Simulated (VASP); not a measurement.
Write the native input for VASP 6.6.1 that does the following.

| Item | Value |
| --- | --- |
| Task | relaxation of cell and atoms |
| Functional | PBE |
| Potentials or basis | VASP PAW PBE potentials, release 64 (Mg, O) |
| Cutoff | 520 eV |
| k mesh | 2 × 2 × 2 |
| Occupations | gaussian, width 0.02 eV |
| Spin | no spin polarisation |
| Target pressure | 104 GPa |
| Further INCAR settings | ALGO = Fast; EDIFF = 1e-07; IBRION = 2; EDIFFG = -0.002; NSW = 80; ISIF = 3 |
| Target pressure | 104 GPa |

The structure of MgO2 lies in POSCAR:

```
MgO2
1.0
   -1.9997000000      1.9997000000      2.3729000000
    1.9997000000     -1.9997000000      2.3729000000
    1.9997000000      1.9997000000     -2.3729000000
Mg O
2 4
Direct
    0.2500000000      0.2500000000      0.0000000000
    0.7500000000      0.7500000000      0.0000000000
    0.1151000000      0.6151000000      0.7302000000
    0.6151000000      0.8849000000      0.5000000000
    0.8849000000      0.3849000000      0.2698000000
    0.3849000000      0.1151000000      0.5000000000
```

The cell was built by a generator and needn't be a form met in nature.

One way to write it, as run:

INCAR

```
SYSTEM = MgO2
ALGO = Fast
EDIFF = 1E-7
EDIFFG = -0.002
ENCUT = 520
GGA = PE
IBRION = 2
ISIF = 3
ISMEAR = 0
LASPH = .TRUE.
LCHARG = .FALSE.
LREAL = .FALSE.
LWAVE = .FALSE.
NELM = 80
NSW = 80
PREC = Accurate
PSTRESS = 1040.0
SIGMA = 0.02
```

KPOINTS

```
k-points
0
G
  2 2 2
  0 0 0
```

Potentials or basis: VASP PAW PBE potentials, release 64 (Mg, O).

Run with:

```bash
$ cat potpaw_PBE.64/Mg/POTCAR potpaw_PBE.64/O/POTCAR > POTCAR
$ mpirun -np 8 vasp_std > vasp.out
```

It gave:

The relaxed volume is 6.29 Å³/atom. The relaxed cell is a = 3.684 Å, b = 3.684 Å, c = 3.684 Å, α = 114.26°, β = 114.26°, γ = 100.28°. The space group after relaxing (to 0.05 Å) is I4/mcm (No. 140). The energy change on relaxing (the enthalpy is what falls) is -64.0 meV/atom. The ionic steps are 14, the pressure after relaxing is 104.0 GPa and the band gap on the k mesh is 3.85 eV, indirect (least direct gap 4.94 eV).

Caveat: the k mesh is coarse (spacing up to 1.11 Å⁻¹), so the values aren't converged; the cell is relaxed towards a set pressure, so the enthalpy falls and the energy may rise.

Wall time 29 s on 8 MPI ranks on Intel(R) Xeon(R) Platinum 8488C (Sapphire Rapids) (shared host), peak memory 0.11 GiB a rank.
